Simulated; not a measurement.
# Two states of NiBO₃

```xyz
20
Lattice="0.0000 7.8518 0.0000 4.5333 0.0000 0.0000 0.0000 -2.6173 4.7319" Properties=species:S:1:pos:R:3 pbc="T T T"
B     0.0000    0.0000    3.5489
B     2.2666    3.9259    3.5489
B     2.2666    1.3086    1.1830
B     0.0000    5.2346    1.1830
O     3.8533   -1.1778    3.5489
O     1.5866    2.7481    3.5489
O     1.3600    0.0000    3.5489
O     3.6266    3.9259    3.5489
O     3.8533    1.1778    3.5489
O     1.5866    5.1037    3.5489
O     2.9466    2.4864    1.1830
O     0.6800    6.4123    1.1830
O     0.9067    1.3086    1.1830
O     3.1733    5.2346    1.1830
O     2.9466    0.1309    1.1830
O     0.6800    4.0568    1.1830
Ni    0.0000    0.0000    0.0000
Ni    2.2666    3.9259    0.0000
Ni    2.2666   -1.3086    2.3659
Ni    0.0000    2.6173    2.3659
```

Level: PBE, with U = 7.0 eV and J = 0.76 eV on Ni d (atomic projectors); 420 eV; 3×4×4 (shifted by 0.5, 0.5, 0 steps) mesh; fermi-dirac occupations (width 0.0816 eV); the program, fixed geometry.

State A: Ni17 up, Ni18 up, Ni19 up, Ni20 up (collinear spin). State B: Ni17 up, Ni18 down, Ni19 up, Ni20 down (collinear spin).

Question: Compare the two self-consistent states.

Answer: State A is lower by 17.7 meV an atom at zero smearing; in free energy at this smearing B lies +17.0 meV an atom from A.

```json
{"state": "A", "free energy (meV/atom)": "0.0", "largest moment in a small sphere (μB)": "1.43", "net moment (μB/cell)": "4.06", "gap on mesh (eV)": "metal", "pressure (GPa)": "13.6", "largest force (eV/Å)": "0.40"}
{"state": "B", "free energy (meV/atom)": "17.0", "largest moment in a small sphere (μB)": "1.45", "net moment (μB/cell)": "0.00", "gap on mesh (eV)": "metal", "pressure (GPa)": "13.5", "largest force (eV/Å)": "0.42"}
```

Origin: a known structure type with other elements, at an estimated volume, so it need not be a known compound. Caveats: another magnetic order, which this cell may not hold, can open a gap; the k mesh is coarse if the cell is a metal; atoms or cell far from equilibrium.

Cost: of two timed runs behind this (inputs of 20 atoms), the shorter needed 68 s of wall time and the longer 75 s, on 4 threads (processor not recorded). The program was a development build.
